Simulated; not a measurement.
Wanted: the native input for a run.

- Task: relaxation of cell and atoms
- Functional: PBE
- Potentials or basis: built-in PAW
- Cutoff: 420 eV (not typed: the program's choice for these potentials)
- k mesh: 9 × 9 × 9
- Occupations: fermi-dirac, width 0.05 eV
- Spin: no spin polarisation
- Target pressure: 5 GPa
- Target pressure (GPa): 5

The system is MoP.

```
Mo P
1.0
     0.00000    2.47573    2.47573
     2.47573    0.00000    2.47573
     2.47573    2.47573    0.00000
Mo P
1 1
Cartesian
  2.4757 2.4757 2.4757
  0.0000 0.0000 0.0000
```

The cell was built by a generator and needn't be a form met in nature.

These files were run (other wordings do the same):

input.yaml

```yaml
crystal:
  lattice:
    - [0.0, 2.47573, 2.47573]
    - [2.47573, 0.0, 2.47573]
    - [2.47573, 2.47573, 0.0]
  atoms:
    - { symbol: Mo, position: [0.5, 0.5, 0.5] }
    - { symbol: P, position: [0.0, 0.0, 0.0] }
hamiltonian:
  xc: pbe
  pseudopotentials: { kind: paw }
kpoints:
  mp_grid: { grid: [9, 9, 9] }
scf:
  occupations: { method: fermi_dirac, width: 0.05 }
output:
  forces: true
  stress: true
  eigenvalues: true
relax:
  f_tol: 0.01
  max_steps: 40
  cell: { stress_tol: 0.05, p_target: 5.0 }
```

Potentials or basis: built-in PAW.

Launch:

```console
$ dft run input.yaml --threads 2 --pin off --max-ram 5632MiB --backend cpu --events-out ev --progress --plain --runs-dir out
```

It gave:

| Item | Value |
| --- | --- |
| Relaxed volume | 14.81 Å³/atom |
| Relaxed cell | a = 3.473 Å, b = 3.473 Å, c = 3.473 Å, α = 60.00°, β = 60.00°, γ = 60.00° |
| Space group after relaxing (to 0.05 Å) | Fm-3m (No. 225) |
| Energy change on relaxing (the enthalpy is what falls) | +5.7 meV/atom |
| Ionic steps | 5 |
| Pressure after relaxing | 5.0 GPa |
| Band gap on the k mesh | none (metal or under the smearing width) |

Caveat: the plane-wave basis is chosen anew once the cell has moved, so the energies of steps on either side of that aren't comparable.

It took 3.1 s on 2 threads of Arm Neoverse V1 (shared host), peak memory 0.29 GiB.
